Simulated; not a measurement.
This run works on a generated trial structure, not on a known crystal.

Input and command of a plane-wave DFT calculation:

```yaml
crystal:
  lattice:
    - [3.127652811, 0.0, 0.0]
    - [0.0, 3.127652811, 0.0]
    - [0.0, 0.0, 13.4563279062]
  atoms:
    - { symbol: Al, position: [0.5, 0.5, 0.0] }
    - { symbol: V, position: [0.0, 0.0, 0.8316664406], spin: 0.65 }
    - { symbol: V, position: [0.0, 0.0, 0.1683335594], spin: 0.65 }
    - { symbol: V, position: [0.5, 0.5, 0.3335779822], spin: 0.65 }
    - { symbol: V, position: [0.0, 0.0, 0.5], spin: 0.65 }
    - { symbol: V, position: [0.5, 0.5, 0.6664220178], spin: 0.65 }
    - { symbol: "N", position: [0.5, 0.0, 0.9189615413] }
    - { symbol: "N", position: [0.0, 0.5, 0.0810384587] }
    - { symbol: "N", position: [0.5, 0.0, 0.2486269693] }
    - { symbol: "N", position: [0.0, 0.5, 0.4180382503] }
    - { symbol: "N", position: [0.5, 0.0, 0.5819617497] }
    - { symbol: "N", position: [0.0, 0.5, 0.7513730307] }
basis:
  ecutwfc: 420
kpoints:
  mp_grid: { grid: [12, 12, 4] }
hamiltonian:
  xc: pbe
scf:
  occupations: { method: gaussian, width: 0.1 }
output:
  forces: true
  stress: true
  eigenvalues: true
  populations: true
  write_density: true
  write_potential: true
  elf: true
  volumetric_format: npy
magnetization:
  spin_polarized: true
relax:
  adjacent_minimum: "off"
  f_tol: 0.01
  max_steps: 80
  cell: { stress_tol: 0.05 }
```

```bash
dft run input.yaml --threads 4 --pin off --max-ram 8192MiB --backend cpu --events-out ev --progress --plain --runs-dir out
```

Processor: Intel(R) Xeon(R) Processor @ 2.50GHz (Skylake/Cascade Lake), 4 threads, on a host shared with other jobs.

Task: Estimate time, memory and problem size.

Result: About 13 min, peak memory 1.3 GiB. It solves 63 bands at 84 k points (after reduction by symmetry) with about 2589 plane waves (on the last cell), in 77 SCF iterations over 6 ionic steps.
